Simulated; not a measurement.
All numbers below come from DFT PBE, scalar-relativistic, plane waves, PAW. Cutoff 420 eV, Γ-centred meshes of about 0.25 Å⁻¹ or finer for metals and 0.3 Å⁻¹ for insulators (2π included), Gaussian smearing. No spin polarisation.

Temperature and zero-point effects are left out.

Two forms of SnC4 were relaxed alike.

1.

```
Sn C
1.0
     4.91743    0.00000    0.00000
    -2.45871    4.25862    0.00000
     0.00000    0.00000    9.10743
Sn C
2 8
Direct
  0.33333 0.66667 0.53959
  0.66667 0.33333 0.46041
  0.33333 0.66667 0.99980
  0.16663 0.33327 0.99994
  0.66673 0.83337 0.99994
  0.16663 0.83337 0.99994
  0.66667 0.33333 0.00020
  0.83337 0.16663 0.00006
  0.83337 0.66673 0.00006
  0.33327 0.16663 0.00006
```

2.

```
Sn C
1.0
     4.91733    0.00000    0.00000
    -2.45866    4.25853    0.00000
     0.00000    0.00000    9.25454
Sn C
2 8
Direct
  0.00000 0.00000 0.46373
  0.33333 0.66667 0.54161
  0.33333 0.66667 0.99913
  0.16665 0.83335 0.99933
  0.66670 0.83335 0.99933
  0.16665 0.33330 0.99933
  0.66667 0.33333 0.99936
  0.83333 0.16667 0.99940
  0.83333 0.66666 0.99940
  0.33334 0.16667 0.99940
```

Question: Which form is favoured at zero pressure, and by what margin per atom?

Answer: They are level within the accuracy (under 1 meV/atom apart). Cell 1 has space group P-3m1 (No. 164), 19.1 Å³/atom and no gap on its mesh; cell 2 has space group P3m1 (No. 156), 19.4 Å³/atom and no gap. Counting C atoms around Sn (those within 1.25 times the shortest such distance or 1.15 times the sum of covalent radii; a plus sign parts nearer from farther groups; the shortest distance is added where it exceeds 1.18 times the sum of covalent radii; a slash parts the counts of unlike sites), cell 1 has Sn 4+13 from 4.2 Å and cell 2 has Sn 4+13 from 4.2 Å/6+12 from 4.5 Å. Cell 1 and cell 2 both hold C–C nets. Even the lower one lies +0.10 eV/atom against the reference forms of the elements (uncorrected), so neither is stable at this level. Both come from trial cells of a structure search, whose lowest cell (P-3m1, 16.8 Å³/atom) lies 20 meV/atom below the lower of the two.

For metals, differences of a few meV/atom aren't resolved. No dispersion correction is applied, so the spacing and binding between layers, chains or molecules are poorly described (P-3m1, P3m1), and this can change margins and order among such cells. Cells relaxed within their symmetry can be saddle points. Some structure types and database cells were kept out of the candidates from the start, so a known form may be missing.

Cost: 3 of the runs behind this (PBE cell relaxation; inputs of 10 to 15 atoms) needed 45 s to 2.7 min of wall time each, on one thread of Intel Xeon at 2.5 GHz (Skylake/Cascade Lake). Launch command: `dft run input.yaml --threads 1 --pin off --max-ram 2560MiB --backend cpu --events-out ev --progress --plain --runs-dir out`. The hosts were shared, and the program was a development build.
